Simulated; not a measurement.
**Al3InAs4 and its competing phases**

Theory: DFT PBE, scalar-relativistic, plane waves, PAW. Settings: cutoff 420 eV, Γ-centred meshes spaced at most about 0.3 Å⁻¹, and about 0.25 Å⁻¹ or finer for metals (2π included), Gaussian smearing. No spin polarisation.

Energies over the elements count from the elements' standard structures at the same level, with no fitted energy shifts.

All energies are static (0 K, no zero-point motion). For metals, differences of a few meV/atom aren't resolved. The reference form of As is held partly by dispersion forces, which this level lacks.

The competitors are the elements and 3 reference phases of this chemical system (from databases or known types: AlAs, In3As, InAs), relaxed at the same level; other known phases may be missing.

The candidate was reached from: Al and In ordered on zinc blende sites.

```cif
data_structure
_symmetry_space_group_name_H-M 'P-4m2'
_symmetry_Int_Tables_number 115
_cell_length_a 4.1252
_cell_length_b 4.1252
_cell_length_c 11.6931
_cell_angle_alpha 90.000
_cell_angle_beta 90.000
_cell_angle_gamma 90.000
_cell_volume 198.99
loop_
_atom_site_label
_atom_site_type_symbol
_atom_site_symmetry_multiplicity
_atom_site_Wyckoff_symbol
_atom_site_fract_x
_atom_site_fract_y
_atom_site_fract_z
_atom_site_occupancy
Al1 Al 2 e 0.00000 0.00000 0.74083 1
Al2 Al 1 c 0.50000 0.50000 0.50000 1
In1 In 1 b 0.50000 0.50000 0.00000 1
As1 As 2 g 0.50000 0.00000 0.62038 1
As2 As 2 g 0.50000 0.00000 0.14072 1
```

Question: Is it stable, and against what?

Answer: Not stable. Its formation energy is -0.414 eV/atom. The lowest competing mixture at this composition is this:

```json
{"phase": "AlAs", "space group": "F-43m (No. 216)", "source": "COD", "share of atoms": "0.7500", "ΔE_f (eV/atom)": "-0.487"}
{"phase": "InAs", "space group": "F-43m (No. 216)", "source": "Materials Project", "share of atoms": "0.2500", "ΔE_f (eV/atom)": "-0.244"}
```

The mixture lies at -0.426 eV/atom, and the candidate lies 12 meV/atom above it (13 meV/atom from unrounded values). The candidate matches no cell in the subsets of the Crystallography Open Database and the Materials Project at hand. That margin is within the range where metastable phases are often made. Whether it is a true minimum wasn't tested by phonons.
